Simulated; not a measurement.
WC:

```xyz
2
Lattice="1.6403 -2.1180 0.0000 1.6403 2.1180 0.0000 0.0000 0.0000 4.3094" Properties=species:S:1:pos:R:3 pbc="T T T"
W     1.6403    0.0000    2.1547
C     0.0000    0.0000    0.0000
```

The cell was built by a generator and needn't be a form met in nature.

```yaml
Program: an electronic-structure code
Task: relaxation of cell and atoms
Functional: RPBE
Dispersion: D4
Potentials_or_basis: built-in PAW
Cutoff: "420 eV (not typed: the program's choice for these potentials)"
k_mesh: 10 × 10 × 6
Occupations: fermi-dirac, width 0.05 eV
Spin: no spin polarisation
```

At the start: volume 14.97 Å³/atom.

Task: How do energy, volume and symmetry change on relaxing?

Result: It ends after 15 steps and the volume is 11.27 Å³/atom (-24.7 %); space group Cmmm (No. 65, to 0.05 Å).

Step by step:
```
step  energy change (eV)  largest force (eV/Å)  volume (Å³)
   1              0.0000                0.0000        29.94
   2             -0.7862                0.0000        27.51
   3             -1.5041                0.0000        25.59
   4             -2.3640                0.0000        24.48
   5             -3.0915                0.0000        23.13
   6             -3.6144                0.0000        21.93
   7             -3.9060                0.0000        21.33
   8             -3.9740                0.0000        21.93
   9             -3.9871                0.0000        22.37
  10             -3.9889                0.0000        22.46
  11             -3.9890                0.0000        22.43
  12             -3.9988                0.0000        22.43
  13             -3.9994                0.0000        22.52
  14             -3.9994                0.0000        22.54
  15             -3.9996                0.0000        22.54
```

Final structure:
```xyz
2
Lattice="1.4720 -2.5459 0.0000 1.4720 2.5459 0.0000 0.0000 0.0000 3.0068" Properties=species:S:1:pos:R:3 pbc="T T T"
W     1.4720    0.0000    1.5034
C     0.0000    0.0000    0.0000
```

Caveat: the volume moved by over 15 %; the plane-wave basis is chosen anew once the cell has moved, so the energies of steps on either side of that aren't comparable; pairwise dispersion overbinds metals, which lowers pressure and volume; the PAW data sets come from PBE, with cores solved anew for the run's functional, which leaves a small shift of forces and pressure.

The RPBE+D4 cell relaxation behind this (2 atoms in its input) needed 28 s of wall time on 2 threads of Arm Neoverse V1, with a peak memory of 0.3 GiB. Command: `dft run input.yaml --threads 2 --pin off --max-ram 5632MiB --backend cpu --events-out ev --progress --plain --runs-dir out`. The host was shared, so the time is rough. The program was a development build.
